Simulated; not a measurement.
Method: DFT PBE, scalar-relativistic, plane waves, PAW. Settings: cutoff 420 eV, Γ-centred meshes spaced at most about 0.3 Å⁻¹, and about 0.25 Å⁻¹ or finer for metals (2π included), Gaussian smearing. No spin polarisation.

All energies are static (0 K, no zero-point motion).

Task: Order these relaxed structures of ScSiTe3 by energy, lowest first, with the energy over the lowest of them.
A. Space group Cmmm (No. 65), orthorhombic, a = 5.487 Å, b = 11.173 Å, c = 5.376 Å. Sc has 2 Te at 2.69 Å and 2 Si at 2.74 Å; Si has 2 Sc at 2.74 Å and 4 Te at 3.26 Å; around Te on a site of symmetry mmm lie 2 Sc at 2.69 Å, 4 Te at 3.30 Å and 2 Te at 3.75 Å; around Te on a site of symmetry m2m lie 2 Si at 3.26 Å, 4 Te at 3.30–3.34 Å and 2 Te at 3.68–3.75 Å.
B. Space group P4mm (No. 99), tetragonal, a = 5.092 Å, c = 7.038 Å. Sc is surrounded by 4 Te at 2.98 Å; Si is surrounded by 1 Te at 2.46 Å and 4 Te at 2.70 Å; Te on a site of symmetry 2mm is surrounded by 2 Si at 2.70 Å and 2 Sc at 2.98 Å; Te on a site of symmetry 4mm has 1 Si at 2.46 Å.
C. Space group Pm-3m (No. 221), cubic, a = 5.240 Å. Sc has 12 Te at 3.71 Å; around Si lie 6 Te at 2.62 Å; around Te lie 2 Si at 2.62 Å, 4 Sc at 3.71 Å and 8 Te at 3.71 Å.
D. Space group R3m (No. 160), trigonal, a = 7.661 Å, c = 8.710 Å. Around Sc lie 1 Si at 2.81 Å and 3 Te at 2.91 Å; Si is surrounded by 3 Te at 2.55 Å and 1 Sc at 2.81 Å; around Te lie 1 Si at 2.55 Å and 1 Sc at 2.91 Å.

Result: B (0 meV/atom), D (152 meV/atom), C (302 meV/atom), A (417 meV/atom). Forms: B P4mm; D R3m; C cubic perovskite type, Pm-3m; A Cmmm. All come from invented guesses.

Weakly bound directions are ill-defined at this level, which has no dispersion term (P4mm), and this can change margins and order among such cells. These runs have no spin–orbit coupling, which can matter for Te. Cells relaxed within their symmetry can be saddle points. Some candidate types were left out of the draw beforehand, so a known form may be missing.
